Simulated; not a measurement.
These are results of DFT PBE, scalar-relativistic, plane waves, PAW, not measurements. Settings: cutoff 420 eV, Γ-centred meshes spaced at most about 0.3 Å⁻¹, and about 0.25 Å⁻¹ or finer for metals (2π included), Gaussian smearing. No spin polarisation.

Temperature and zero-point effects are left out.

Two relaxed structures of HfBi₃O:

A.

```xyz
5
Lattice="4.9160 0.0000 0.0000 0.0000 4.9160 0.0000 0.0000 0.0000 4.9160" Properties=species:S:1:pos:R:3 pbc="T T T"
Hf    0.0000    0.0000    0.0000
Bi    2.4580    0.0000    2.4580
Bi    2.4580    2.4580    0.0000
Bi    0.0000    2.4580    2.4580
O     2.4580    2.4580    2.4580
```

B.

```xyz
5
Lattice="5.5618 0.0000 0.0000 0.0000 5.5618 0.0000 0.0000 0.0000 5.6510" Properties=species:S:1:pos:R:3 pbc="T T T"
Hf    2.7809    2.7809    2.8255
Bi    2.7809    2.7809    0.0000
Bi    2.7809    0.0000    2.8255
Bi    0.0000    2.7809    2.8255
O     0.0000    0.0000    2.8255
```

Question: Which is lower in energy, and by how much?

Answer: A is lower, by 0.34 eV/atom. A has the antiperovskite type, space group Pm-3m (No. 221), 23.8 Å³/atom and no gap on its mesh; B has space group P4/mmm (No. 123), 35.0 Å³/atom and no gap. Counting Bi or Hf atoms around O (for each partner element, those within 1.25 times its shortest distance or 1.15 times the sum of covalent radii, where it is the nearest in units of that sum or under 1.3; the shortest distance is added where it exceeds 1.18 times the sum of covalent radii), A has O 6 and B has O 4 from 2.8 Å. The denser one is the lower, and pressure would at first widen the difference. In A, Hf has 12 Bi at 3.48 Å; around Bi lie 2 O at 2.46 Å, 4 Hf at 3.48 Å and 8 Bi at 3.48 Å; around O lie 6 Bi at 2.46 Å. In B, around Hf lie 6 Bi at 2.78–2.83 Å; Bi on a site of symmetry 4/mmm has 2 Hf at 2.83 Å; O has 4 Bi at 2.78 Å; 1 more site not described. Both come from invented guesses. The lowest form computed isn't among them: it has space group P6/mmm (No. 191), 29.4 Å³/atom and lies 0.59 eV/atom below the best shown.

These runs have no spin–orbit coupling, which can matter for Bi and Hf. A magnetic state wasn't ruled out in cells without spin, among them Pm-3m, P4/mmm. Cells relaxed within their symmetry can be saddle points. Some structure types and database cells were kept out of the candidates from the start, so a known form may be missing.
